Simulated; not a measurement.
ScAlN2, ordered on the wurtzite lattice (P3m1) with 4 atoms a cell: a one-shot G0W0 calculation in a PAW code (G0W0@PBE with 525 empty bands, a screening cutoff of 260 eV and a 6×6×4 mesh). The cell was relaxed beforehand with r2SCAN.

Input (YAML):
```yaml
crystal:
  lattice:
    - [3.3222976093, 0.0, 0.0]
    - [-1.6611488047, 2.8771941286, 0.0]
    - [0.0, 0.0, 5.1666431187]
  atoms:
    - { symbol: Al, position: [0.3333333333, 0.6666666667, -0.0010057902] }
    - { symbol: Sc, position: [0.6666666667, 0.3333333333, 0.4856997081] }
    - { symbol: "N", position: [0.3333333333, 0.6666666667, 0.3620601104] }
    - { symbol: "N", position: [0.6666666667, 0.3333333333, 0.9032459717] }
kpoints:
  mp_grid: { grid: [6, 6, 4] }
hamiltonian:
  xc: pbe
scf:
  occupations: { method: fixed }
gw:
  n_empty_bands: 525
  ecut_chi: 260
  qp_bands: [v2, c2]
  qp_kpoints: band_edges
  screening: { model: contour_deformation }
```

Wall time 30 s on 1 × NVIDIA H100 80GB HBM3 with 2 threads of AMD EPYC 7R13 Processor (Zen 3) (shared host), load about 1.9 per core; peak host memory 2.6 GiB.

Question: What will the output look like, and what does it show?

Answer: Output, abridged:
```
Functional definition: PBE
Crystal: 4 atoms, lattice volume = 49.387 Å³
Basis set: ecut = 420 eV, 965 PW (Γ)
Bands: 16, of which v1, the nominal top of the filled ones, is band 12 counted from 1 (11 counted from 0)
Symmetry: 6 space group operations
Space group: P3m1 (ITA 156)
k-points: 24 of 144 (time reversal used)
SCF iter   1: HF=-3446.985523 eV  Δρ=3.34e-3  dr2=8.77e-3
preconditioner: auto → none  [insulator: Δε(μ)=3.211 eV  ℏωp=21.1 eV]
SCF iter   2: HF=-3446.984366 eV  Δρ=2.92e-3  dr2=4.81e-3
SCF iter   3: HF=-3446.983342 eV  Δρ=8.21e-4  dr2=2.12e-4
SCF iter   4: HF=-3446.983407 eV  Δρ=3.26e-4  dr2=3.53e-5
SCF iter   5: HF=-3446.983422 eV  Δρ=1.68e-4  dr2=1.41e-5
SCF iter   6: HF=-3446.983423 eV  Δρ=4.20e-5  dr2=3.90e-7
SCF iter   7: HF=-3446.983423 eV  Δρ=9.97e-6  dr2=3.83e-8
SCF 1 converged in 7 iterations: F = -3446.983423 eV  dr2 = 3.83e-8
SCF converged after 7 iterations
Free energy (F): -3446.983423 eV
Fermi energy:    7.831362 eV
--- Per-component energies (eV) ---
  E_band       = -129.877032
  E_kinetic    = 553.737018
  E_local      = -1397.027066
  E_nonlocal   = 181.554778
  E_hartree    = 502.431240
  E_xc         = -267.946984
  E_vxc        = -315.780519
  E_paw        = -1677.016479
  E_vpaw       = -157.220731
  E_ewald      = -1342.716130
--- G₀W₀: contour deformation, 7 samples at zero and on the imaginary axis and 2 off it, 144 q-points, 525 empty bands' worth ---
    ik  band        ε_KS         Σx   Σc(E_QP)       V_xc       Z   E_QP_lin       E_QP  E_QP is
     0    11      7.2174   -20.8108     2.8388   -17.0480  0.7512     6.2813     6.2935  root
     0    12      7.5043   -21.0504     2.8054   -17.4880  0.7434     6.7387     6.7473  root
     0    13     11.0894    -8.8236    -3.9969   -13.1268  0.8001    11.3965    11.3957  root
     0    14     12.8705   -10.3526    -6.9761   -18.5437  0.7378    14.1175    14.0855  root
     2    11      7.2281   -20.7220     2.7867   -17.0443  0.7506     6.3258     6.3372  root
     2    12      7.2281   -20.7220     2.7867   -17.0443  0.7506     6.3258     6.3372  root
     2    13     12.6832    -9.5361    -4.2693   -14.2356  0.7849    13.1154    13.1134  root
     2    14     13.2011   -10.8176    -7.1746   -19.2295  0.7281    14.4753    14.4385  root
     3    11      7.0716   -20.8138     2.8578   -17.0693  0.7483     6.1733     6.1850  root
     3    12      7.5423   -21.0784     2.8208   -17.4902  0.7439     6.7660     6.7749  root
     3    13     12.2720    -9.7518    -5.3240   -15.8414  0.7692    13.0459    13.0376  root
     3    14     12.4777    -9.5244    -5.1593   -15.3652  0.7717    13.1656    13.1591  root
     4    11      7.1723   -20.9071     2.8344   -17.2201  0.7475     6.3089     6.3197  root
     4    12      7.3193   -20.7886     2.8656   -17.1120  0.7446     6.4982     6.5084  root
     4    13     12.4677    -9.4765    -5.5696   -15.8667  0.7668    13.2987    13.2884  root
     4    14     12.8708   -10.1471    -5.2392   -16.0930  0.7613    13.5852    13.5774  root
     7    11      7.1396   -21.2295     2.8228   -17.7116  0.7397     6.4368     6.4445  root
     7    12      7.5277   -20.8228     2.8494   -17.1583  0.7456     6.7025     6.7126  root
     7    13     11.6053    -9.2386    -5.4621   -15.5194  0.7725    12.4334    12.4240  root
     7    14     12.9612   -10.3866    -6.9010   -18.4795  0.7389    14.1840    14.1532  root
     8    11      7.3316   -21.3581     2.8463   -17.7733  0.7425     6.5848     6.5931  root
     8    12      7.4208   -20.7332     2.8360   -17.0907  0.7454     6.6044     6.6144  root
     8    13     11.8319    -9.2341    -5.4740   -15.5159  0.7712    12.6490    12.6397  root
     8    14     13.0690   -10.5217    -6.9713   -18.6949  0.7358    14.3036    14.2710  root
     9    11      7.3854   -20.7301     2.8751   -17.0378  0.7457     6.5579     6.5682  root
     9    12      7.3953   -21.3833     2.8577   -17.7746  0.7434     6.6359     6.6445  root
     9    13     11.8643    -9.0905    -5.3664   -15.1886  0.7714    12.6038    12.5961  root
     9    14     12.8726    -8.5965    -5.3569   -14.6540  0.7703    13.5807    13.5732  root
    10    11      7.2361   -21.2758     2.8554   -17.6920  0.7415     6.4996     6.5078  root
    10    12      7.4776   -20.8787     2.8291   -17.2644  0.7450     6.6830     6.6924  root
    10    13     11.5310    -8.6447    -5.2220   -14.5581  0.7783    12.2287    12.2223  root
    10    14     13.1443   -10.6202    -7.0747   -18.9135  0.7326    14.3974    14.3629  root
    11    11      7.2906   -21.2591     2.7718   -17.8176  0.7404     6.6140     6.6209  root
    11    12      7.5689   -20.6823     2.9091   -16.8989  0.7477     6.6830     6.6946  root
    11    13     11.5163    -8.7255    -5.2720   -14.6850  0.7760    12.2103    12.2038  root
    11    14     12.7252    -9.3714    -5.0277   -15.0678  0.7725    13.4001    13.3938  root
  […]
```
Only the leading digits can be foreseen; the rest is this run's record.

The points are ik 0 = (0, 0, 0) (Γ), ik 2 = (0, 0, -1/2), ik 3 = (0, 1/6, 0), ik 4 = (0, 1/6, 1/4), ik 7 = (0, 1/3, 0), ik 8 = (0, 1/3, 1/4), ik 9 = (0, 1/3, -1/2), ik 10 = (0, 1/3, -1/4), ik 11 = (0, -1/2, 0), ik 12 = (0, -1/2, 1/4), ik 13 = (0, -1/2, -1/2), ik 14 = (1/6, 1/6, 0); band 12 is the last filled one.

The quasiparticle gap on this mesh is 4.25 eV (k = (1/3, 1/3, -1/2) to Γ), against 3.21 eV from PBE: +1.04 eV. Renormalisation factors Z lie between 0.73 and 0.80. No extrapolation in bands, cutoff or mesh was made for G0W0.

No spin polarisation and no zero-point or thermal motion; the cell was built from a prototype and may be hypothetical.
